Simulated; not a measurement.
The elements of this relaxed trial crystal are hidden behind letters.

```
lattice vectors (Å)
   4.1142    2.3753    0.8652
  -4.1142    2.3753    0.8652
   0.0000   -4.7507    0.8652
fractional positions
X 0.0000 0.0000 0.0000
Z 0.5000 0.5000 0.0000
Z 0.0000 0.5000 0.5000
Z 0.5000 0.0000 0.5000
```

Level of theory: DFT PBE, scalar-relativistic, plane waves, PAW. Settings of the last relaxation (4-atom cell): 420 eV, 18×18×18 k points, Gaussian smearing of 0.10 eV, no spin polarisation.

| Item | Value |
| --- | --- |
| Space group | R-3m (No. 166) |
| Conventional cell | a = 8.228 Å, c = 2.596 Å |
| Volume per atom | 12.68 Å³ |
| Density | 7.12 g/cm³ |
| Formation energy | −0.10 eV/atom |
| Gap on the 18×18×18 mesh of the 4-atom cell | 0 eV (a metal) |

Energies are uncorrected and count from the elements' standard states at the same level.

Q: X is a p-block element of period 3 and Z is a d-block element of period 4. Which elements are they?

A: X = Al, Z = Cu, so the formula is AlCu3. Density times volume gives a mean mass of 7.12 × 12.68/1.6605 = 54.4 u per atom, and this set has 54.4 u. Among the elements that the hints allow, noble gases aside, only these give it. Al has 6 Cu at 2.53 Å, 2 Al at 2.60 Å and 6 Cu at 2.94 Å; Cu has 2 Al at 2.53 Å, 6 Cu at 2.53–2.60 Å, 2 Al at 2.94 Å and 4 Cu at 2.94 Å.

Symmetry constrained the relaxation, so the result can be a saddle point.

Wall-clock times with 4 atoms in the input, where recorded: PBE single point, 4.6 s; PBE cell relaxation, 2.3 min. They ran on one thread of Arm Neoverse V1. Launch command: `dft run input.yaml --threads 1 --pin off --max-ram 3072MiB --backend cpu --events-out ev --progress --plain --runs-dir out`. This isn't a like-for-like benchmark. The hosts were shared with other jobs. The program was a development build.
